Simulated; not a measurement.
Structure: MgF2 as a 1T monolayer, at its r2SCAN minimum. In-plane lattice: a = 3.062 Å, b = 3.062 Å, γ = 120.0°; thickness between the outer nuclei 1.87 Å. Mg has 6 F at 2.00 Å; F has 3 Mg at 2.00 Å.

```
Mg F
1.0
     3.06214    0.00000    0.00000
    -1.53107    2.65189    0.00000
     0.00000    0.00000   28.09629
Mg F
1 2
Cartesian
  0.0000 0.0000 9.0000
  0.0000 1.7679 9.9333
  1.5311 0.8840 8.0667
```
Periodic in the plane only; c spans the vacuum.

The questions ask for values computed with a PAW code on this geometry. (Calculated; spin-unpolarised; the phase may be known or hypothetical.)

Given (12×12×1 mesh): With LDA the valence top lies at K–Γ (0.50 of the way from K) and the conduction bottom at Γ, 7.54 eV higher; the smallest vertical gap, at Γ, is 7.81 eV.

Task: How does the gap change from LDA to PBE (12×12×1)?

Result: With PBE the valence top lies at K–Γ (0.50 of the way from K) and the conduction bottom at Γ, 7.66 eV higher; the smallest vertical gap, at Γ, is 7.93 eV. The gap differs by +0.12 eV from LDA's.

Task: How does the gap change from LDA to r2SCAN (12×12×1)?

Result: With r2SCAN the valence top lies at K–Γ (0.50 of the way from K) and the conduction bottom at Γ, 8.70 eV higher; the smallest vertical gap, at Γ, is 8.95 eV. The gap differs by +1.16 eV from LDA's.

Task: How does the gap change from LDA to HSE06 (6×6×1)?

Result: The HSE06 gap is indirect, 9.84 eV (K–Γ (0.50 of the way from K) to Γ), below the direct gap of 10.09 eV at Γ. The gap differs by +2.30 eV from LDA's.

Task: Going by these computed values, what does each step up buy?

Result: r2SCAN covers 48 % of the step from PBE to HSE06, while HSE06 needs about 8 times r2SCAN's cost (on a coarser mesh). Among these functionals the gap stays indirect.

Where an edge lies off the special points, it is a point of the mesh or the k point where a search put PBE's edge or least direct gap, reused for the other functionals, whose own edges may lie a little apart.

The meshes of the hybrids are coarse, so their gaps aren't converged to the digits shown.

Set aside, since their points miss a band edge that the other levels read or their mesh is too coarse: LC-ωPBE, Hartree-Fock.

Run times: 7 timed runs behind this (inputs of 3 atoms) needed 3.6 to 70 s of wall time each (median 20 s), on 4 threads (processor not recorded). Among them: LDA single point, 3.6 s; PBE band structure, 4 s; r2SCAN single point, 8.4 s; PBE relaxation, 20 s; r2SCAN relaxation, 28 s; HSE06 single point, 66 s. Launch command: `dft run input.yaml --threads 4 --pin off --max-ram 5529MiB --backend cpu --events-out ev --progress --plain --runs-dir out`. This isn't a like-for-like benchmark. The program was a development build.
